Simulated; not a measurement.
## Two states of NiSbCO

```
CELL_PARAMETERS angstrom
3.71706 -0.02149 -0.04695
-0.02149 3.79747 -0.00781
-0.09400 -0.01564 7.57093
ATOMIC_POSITIONS crystal
Sb 0.26364 0.26207 0.14545
Sb 0.74009 0.75360 0.85292
Ni 0.77588 0.24164 0.49484
Ni 0.26262 0.75784 0.51496
O 0.77499 0.25685 0.02135
O 0.25648 0.74154 0.00074
C 0.24028 0.26351 0.62149
C 0.76344 0.75944 0.37637
```

Single point with r2SCAN, with U_eff = 4.73 eV on Ni d (all-electron-ortho-atomic projectors). Cutoff 500 eV, PAW datasets, 5×5×3 (shifted by 0.5, 0, 0.5 steps) k mesh, fermi-dirac filling (width 0.1 eV).

State A: Ni3 up, Ni4 down (collinear spin). State B: Ni3 up, Ni4 up (collinear spin).

Compare the two self-consistent states.

State B is lower by 13.2 meV an atom at zero smearing; in free energy at this smearing B lies -12.3 meV an atom from A.

```
state  free energy (meV/atom)  largest moment in a small sphere (μB)  net moment (μB/cell)  gap on mesh (eV)  pressure (GPa)  largest force (eV/Å)
    A                    12.3                                   1.03                  0.43             metal             0.4                  3.38
    B                     0.0                                   0.88                  1.43             metal            -0.2                  3.35
```

Origin: a cell with some sites substituted, so it need not be a known compound. Caveats: another magnetic order, which this cell may not hold, can open a gap; the k mesh is coarse if the cell is a metal; atoms or cell far from equilibrium.

Run times: of two timed runs behind this (inputs of 8 atoms), the shorter needed 7.3 min of wall time and the longer 9.1 min, on one thread (processor not recorded). The program was a development build.
